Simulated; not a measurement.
input.yaml

```yaml
crystal:
  lattice:
    - [3.6397129936, 0.0, 0.0]
    - [-1.8198564968, 3.1520839149, 0.0]
    - [0.0, 0.0, 5.8226730357]
  atoms:
    - { symbol: Gd, position: [0.3333333333, 0.6666666667, 0.25], spin: 7.257 }
    - { symbol: Gd, position: [0.6666666667, 0.3333333333, 0.75], spin: 7.257 }
hamiltonian:
  xc: blyp
  pseudopotentials:
    kind: paw
    paw:
      Gd: "pseudopotentials/Gd.paw"
basis:
  ecutwfc: 420
  fft_grid_basis: typed
kpoints:
  mp_grid: { grid: [13, 13, 7], shift: [0, 0, 0] }
magnetization:
  spin_polarized: true
scf:
  occupations: { method: fermi_dirac, width: 0.05 }
output:
  stress: true
```

Terminal output

```
Engine: dft, aarch64-unknown-linux-gnu
Pseudopotentials: kind: paw
Pseudopotential: Gd, paw, valence charge 18, recommended cutoff 420 eV (normal) 
Functional definition: BLYP
  parameter beta = 0.0042
  parameter a = 0.04918
  parameter b = 0.132
  parameter c = 0.2533
  parameter d = 0.349
  exchange = b88_x(beta = beta)
  correlation = lyp_c(a = a, b = b, c = c, d = d)
Crystal: 2 atoms, lattice volume = 66.802 Å³
Basis set: ecut = 420 eV, 1303 PW (Γ), exchange–correlation on 50×50×80 points (8 copies of the dense FFT grid, shifted against one another)
Bands: 31, of which v1, the nominal top of the filled ones, is band 18 counted from 1 (17 counted from 0)
Symmetry: 24 space group operations
Space group: P63/mmc (ITA 194), of the structure as read, at distance tolerance 4.1e-5 Å
Magnetic group: BNS 194.263 (UNI 1493), of the structure as read, at distance tolerance 4.1e-5 Å
k-points: 84 of 1183
Non-local potential: Gd, projectors of the file, l = 0: 3, l = 1: 2, l = 2: 2, l = 3: 3
PAW form: soft (Blöchl's): semilocal exchange-correlation on the pseudo side does not see the compensation charge
PAW frozen core: Gd, regenerated for the run's functional, and the local potential with it (the file was generated under x = pbe(κ = 0.804, μ = 0.2195149727645171), c = pbe(β = 0.06672455060314922))
PAW one-centre angular grid: Gd, 590 points (default); XC on 64 Gauss nodes
Initial density: superposition of atomic densities (chi_scale 0.1, normalization cell)
Starting moments: Σ|m| = 14.514 μB on 2 of 2 sites
Initial wavefunctions: pseudopotential atomic-orbital guess
Functional: x = b88, c = lyp
iter 1 solved again at ethr=7.30e-4 eV; its pass at ethr=3.10e-3 eV (dr2=2.63e-1 eV) is discarded
SCF iter   1: F=—  HF=-18706.310049 eV  |F-HF|=—  |Δ(HF+E_count)|=         —  Δρ=2.58e-2 (↑7.25e-3 ↓2.58e-2)  dr2=2.61e-1  dr2_m=1.55e-1  M=14.403 μB ∫|m|=14.403 μB  β_m=0.30  ethr=7.30e-4  ⟨swp⟩=1.0  Hψ=24708  notcnv=0
Mixer restart at iter 1: flushing history
spin=Collinear: Kerker preconditioning applied to the charge; magnetization (m = ρ↑ − ρ↓) channel mixes plain (no charge-response kernel on spin).
SCF iter   2: F=—  HF=-18706.418734 eV  |F-HF|=—  |Δ(HF+E_count)|=   1.09e-1  Δρ=2.17e-2 (↑6.25e-3 ↓2.17e-2)  dr2=1.94e-1  dr2_m=1.10e-1  M=14.434 μB ∫|m|=14.434 μB  β_m=0.40  ethr=7.24e-4  ⟨swp⟩=1.6  Hψ=5836  notcnv=0
SCF iter   3: F=—  HF=-18706.643633 eV  |F-HF|=—  |Δ(HF+E_count)|=   2.25e-1  Δρ=9.59e-3 (↑2.37e-3 ↓9.59e-3)  dr2=5.83e-2  dr2_m=1.79e-2  M=14.600 μB ∫|m|=14.600 μB  β_m=0.65  ethr=5.40e-4  ⟨swp⟩=3.5  Hψ=11630  notcnv=0  defer=13
SCF iter   4: F=—  HF=-18706.704170 eV  |F-HF|=—  |Δ(HF+E_count)|=   6.05e-2  Δρ=2.25e-3 (↑1.59e-3 ↓2.25e-3)  dr2=3.32e-3  dr2_m=1.25e-3  M=14.756 μB ∫|m|=14.756 μB  β_m=0.72  ethr=1.62e-4  ⟨swp⟩=3.0  Hψ=12146  notcnv=0  defer=11
SCF iter   5: F=—  HF=-18706.707866 eV  |F-HF|=—  |Δ(HF+E_count)|=   3.70e-3  Δρ=8.36e-4 (↑6.10e-4 ↓8.36e-4)  dr2=7.28e-4  dr2_m=2.13e-4  M=14.836 μB ∫|m|=14.836 μB  β_m=0.75  ethr=9.22e-6  ⟨swp⟩=2.1  Hψ=10583  notcnv=0  defer=16
SCF iter   6: F=—  HF=-18706.708363 eV  |F-HF|=—  |Δ(HF+E_count)|=   4.97e-4  Δρ=2.55e-4 (↑2.55e-4 ↓2.31e-4)  dr2=3.15e-5  dr2_m=2.24e-5  M=14.874 μB ∫|m|=14.874 μB  β_m=0.88  ethr=2.02e-6  ⟨swp⟩=2.0  Hψ=9595  notcnv=0  defer=20
SCF iter   7: F=—  HF=-18706.708493 eV  |F-HF|=—  |Δ(HF+E_count)|=   1.31e-4  Δρ=9.42e-5 (↑9.42e-5 ↓7.82e-5)  dr2=3.88e-6  dr2_m=3.39e-6  M=14.890 μB ∫|m|=14.890 μB  β_m=0.94  ethr=8.75e-8  ⟨swp⟩=2.1  Hψ=8371  notcnv=0  defer=19
SCF iter   8: F=—  HF=-18706.708512 eV  |F-HF|=—  |Δ(HF+E_count)|=   1.88e-5  Δρ=3.26e-5 (↑3.08e-5 ↓3.26e-5)  dr2=2.23e-7  dr2_m=5.61e-7  M=14.896 μB ∫|m|=14.896 μB  β_m=0.97  ethr=1.08e-8  ⟨swp⟩=2.3  Hψ=8909  notcnv=0  defer=19
SCF iter   9: F=—  HF=-18706.708516 eV  |F-HF|=—  |Δ(HF+E_count)|=   3.66e-6  Δρ=1.02e-5 (↑6.40e-6 ↓1.02e-5)  dr2=8.96e-8  dr2_m=3.14e-8  M=14.900 μB ∫|m|=14.900 μB  β_m=0.98  ethr=6.18e-10  ⟨swp⟩=3.1  Hψ=9626  notcnv=0  defer=19
SCF iter  10: F=—  HF=-18706.708516 eV  |F-HF|=—  |Δ(HF+E_count)|=   3.00e-7  Δρ=3.66e-6 (↑8.35e-7 ↓3.66e-6)  dr2=1.17e-8  dr2_m=2.30e-9  M=14.900 μB ∫|m|=14.900 μB  β_m=0.99  ethr=2.49e-10  ⟨swp⟩=2.5  Hψ=8529  notcnv=0  defer=19
SCF iter  11: F=-18706.708516 eV  HF=-18706.708516 eV  |F-HF|=1.64e-10  |Δ(HF+E_count)|=   2.77e-8  Δρ=8.03e-7 (↑6.01e-7 ↓8.03e-7)  dr2=1.30e-9  dr2_m=9.19e-11  M=14.901 μB ∫|m|=14.901 μB  ethr=3.26e-11  ⟨swp⟩=2.6  Hψ=17915  notcnv=0
SCF 1 converged in 11 iterations: F = -18706.708516 eV  dr2 = 1.30e-9
SCF converged after 11 iterations
Magnetization: 14.9006 μB (25.4503 up, 10.5497 down)
Absolute magnetization: 14.9006 μB (∫|ρ↑−ρ↓|, with the PAW one-centre terms)
Spin contamination: 0.0208 ħ² per cell (⟨S²⟩ above its minimum at these occupations)
Per-site moments (μB) at R_I (Å): [(7.240975799508014, 1.4810827987861972), (7.240975799508016, 1.4810827987861972)]
Free energy (F): -18706.708516 eV
Harris-Foulkes:  -18706.708516 eV  (|F-HF|=1.64e-10)
Internal energy: -18706.667922 eV  (E = F + TS)
E sigma→0 (E₀):  -18706.688219 eV
Entropy (-TS):   -0.040595 eV (-20.297 meV/atom)
Fermi energy:    12.575543 eV
--- Per-component energies (eV) ---
  E_band       = -50.576224
  E_kinetic    = 803.497809
  E_local      = -4264.539884  (includes V_loc(G=0)·N_el)
  E_nonlocal   = 580.067657
  E_hartree    = 1765.741390
  E_xc         = -458.089635
  E_vxc        = -494.727915  (∫ρ·V_xc dr)
  E_paw        = -12949.825071  (= ΣΔE_a)
  E_vpaw       = -206.358510  (= ΣTr[D̂ρ^β])
  E_aug_tail   = 0.000000  (compensation charges beyond the density's cutoff)
  E_ewald      = -4183.799989
  E_core_change = 0.279801  (= ΣΔE_core)
  E_smearing   = -0.040595  (= −TS)
  E_closure    = 0.000000  (closes the sum)
  Σ components = -18706.708516   (vs F -18706.708516, Δ=0.00e0)
--- Stress (GPa, compression-positive) ---
        1.395324       0.000000       0.000000
        0.000000       1.395324      -0.000000
        0.000000      -0.000000       1.325885
  P = ⅓ Tr σ = 1.3722 GPa (13.722 kbar)
```

Open f shells have many self-consistent states, so the state found may not be the lowest.

The BLYP equation of state behind this (2 atoms in its input) took 14 s (wall time) on 4 threads (processor not recorded). The program was a development build.
